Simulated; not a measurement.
Computed with an electronic-structure code, DFT PBE, scalar-relativistic, plane waves, PAW. All cells share a 420 eV cutoff and Γ-centred k meshes spaced at most about 0.3 Å⁻¹ (about 0.25 or finer for metals, 2π included). No spin polarisation.

These are static total energies at zero pressure.

Compare these two cells of CuSn3, each relaxed at this level.

A.

```xyz
4
Lattice="4.5774 0.0000 0.0000 0.0000 4.5774 0.0000 0.0000 0.0000 4.5774" Properties=species:S:1:pos:R:3 pbc="T T T"
Cu    0.0000    0.0000    0.0000
Sn    0.0000    2.2887    2.2887
Sn    2.2887    0.0000    2.2887
Sn    2.2887    2.2887    0.0000
```

B.

```xyz
4
Lattice="-2.3134 2.3134 4.4677 2.3134 -2.3134 4.4677 2.3134 2.3134 -4.4677" Properties=species:S:1:pos:R:3 pbc="T T T"
Cu    0.0000    0.0000    0.0000
Sn    0.0000    2.3134    2.2338
Sn    2.3134    0.0000    2.2338
Sn    0.0000    0.0000    4.4677
```

Problem. Which arrangement of the elements on these sites is preferred, and by what margin?

Solution. They are level within the accuracy (2 meV/atom apart, with B the lower in these runs). The two share one framework of sites and differ in which element sits where. A has the Cu3Au (L1_2) type, space group Pm-3m (No. 221), 24.0 Å³/atom and no gap on its mesh; B has the TiAl3 (D0_22) type, space group I4/mmm (No. 139), 23.9 Å³/atom and no gap. Counting all near atoms (those within 1.25 times the shortest distance at each site), A and B both have Cu 12, Sn 12. Even the lower one lies +0.23 eV/atom against the reference forms of the elements (uncorrected), so neither is stable at this level. Origin: A, invented; B, reached from a Materials Project cell. The lowest form computed isn't among them: it has space group P4/mmm (No. 123), 23.4 Å³/atom and lies 123 meV/atom below the best shown.

The k mesh leaves some 4 meV/atom of noise in the energy of each metallic cell. Cells relaxed within their symmetry can be saddle points.
